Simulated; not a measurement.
Zincblende BeTe, relaxed with r2SCAN: space group F-43m (No. 216), cubic; conventional cell a = 5.657 Å, 22.63 Å³ an atom. Be has 4 Te at 2.45 Å; Te has 4 Be at 2.45 Å. The cell was then strained (x, y and z are the cube axes), with the atoms relaxed again; stress is positive in compression. The values are computed, spin-unpolarised, and not measurements.

- Uniaxial +1.0 % along x, other directions held: r2SCAN's stress changes by -1.00 GPa along the strain and -0.37 GPa across it.
- Isotropic -1.0 % on every length: the pressure changes by +1.90 GPa, and the HSE06 gap (Γ → X) goes from 2.695 to 2.618 eV.
- Epitaxial strain of -1.0 % in the (001) plane: the free normal strain is +0.76 % and the in-plane stress changes by +1.15 GPa.
- In that film r2SCAN's threefold valence top at Γ splits as 2+1 from the top, by 0.102 eV.
- Uniaxial strain of +1.03 % along [111], atoms relaxed: the xy stress changes by -0.351 GPa.
- That strain splits the valence top at Γ by 0.078 eV (r2SCAN).

Problem. Estimate C₁₁, C₁₂ and the bulk modulus from the uniaxial step.

Solution. With compression positive, C₁₁ ≈ −Δσ∥/ε = (+1.00)/(+0.0100) = 100 GPa and C₁₂ ≈ (+0.37)/(+0.0100) = 37 GPa; B = (C₁₁ + 2C₁₂)/3 = 58 GPa. A one-sided step carries third-order terms: it reads low by some per cent.

Problem. What bulk modulus does the isotropic step give?

Solution. Δ ln V = 3 ln(0.9900) = -0.0302, so B ≈ −ΔP/Δ ln V = 63 GPa, against 58 GPa from C₁₁ and C₁₂; one-sided steps of finite size carry third-order terms.

Problem. Give the volume deformation potential of that gap and its pressure coefficient.

Solution. a_V = ΔE_g/Δ ln V = (-0.077)/(-0.0302) = +2.55 eV; dE_g/dP = −a_V/B = -41 meV/GPa, with HSE06's gap and r2SCAN's modulus.

Problem. What do the film's normal strain and stress say about the elastic constants?

Solution. ε⊥/ε∥ = (+0.0076)/(-0.0100) = -0.76, which linear elasticity sets to −2C₁₂/C₁₁ = -0.74 from the uniaxial step. The biaxial modulus is M = −Δσ/ε∥ = 115 GPa (C₁₁ + C₁₂ − 2C₁₂²/C₁₁ = 110 GPa).

Problem. How much elastic energy does the film store, with 22.63 Å³ an atom?

Solution. u = M ε∥² = −Δσ ε∥ = -1.15 × (-0.0100) = 0.0115 GPa, and 1 GPa Å³ is 6.2415 meV: 1.62 meV an atom. The total energies of the two runs differ by 1.60 meV an atom.

Problem. Extract the shear deformation potential b.

Solution. Without spin-orbit coupling the splitting is 3|b| |ε_zz − ε_xx| = 3|b| × 0.0176, so |b| = 0.102/0.0528 = 1.93 eV.

Problem. Estimate C₄₄.

Solution. A strain ε along [111] has ε_xy = ε/3 = +0.00343, an engineering shear of 2ε/3, so C₄₄ ≈ −Δσ_xy/(2ε/3) = 51 GPa, atoms relaxed.

Problem. Extract the deformation potential d.

Solution. Without spin-orbit coupling the splitting is 3√3 |d| ε_xy = √3 |d| |ε|, so |d| = 0.078/(1.732 × 0.0103) = 4.37 eV.

Spin-orbit coupling is left out, which matters wherever the heavy atoms make up the band edges.

The meshes of the hybrids are coarse, so their gaps aren't converged to the digits shown.

Wall time of the runs with 2 atoms in the input: r2SCAN single point (5 runs), 2.4 to 14 s each; HSE06 single point (2 runs), 55 s to 1.9 min each. They ran on 2 to 4 threads of Arm Neoverse N1 or Intel Xeon Platinum 8175M (Skylake/Cascade Lake), where recorded. Launch command of the longest: `dft run input.yaml --threads 2 --pin off --max-ram 2211MiB --backend cpu --events-out ev --progress --plain --runs-dir out`. This isn't a like-for-like benchmark. Some hosts were shared with other jobs. The program was a development build.
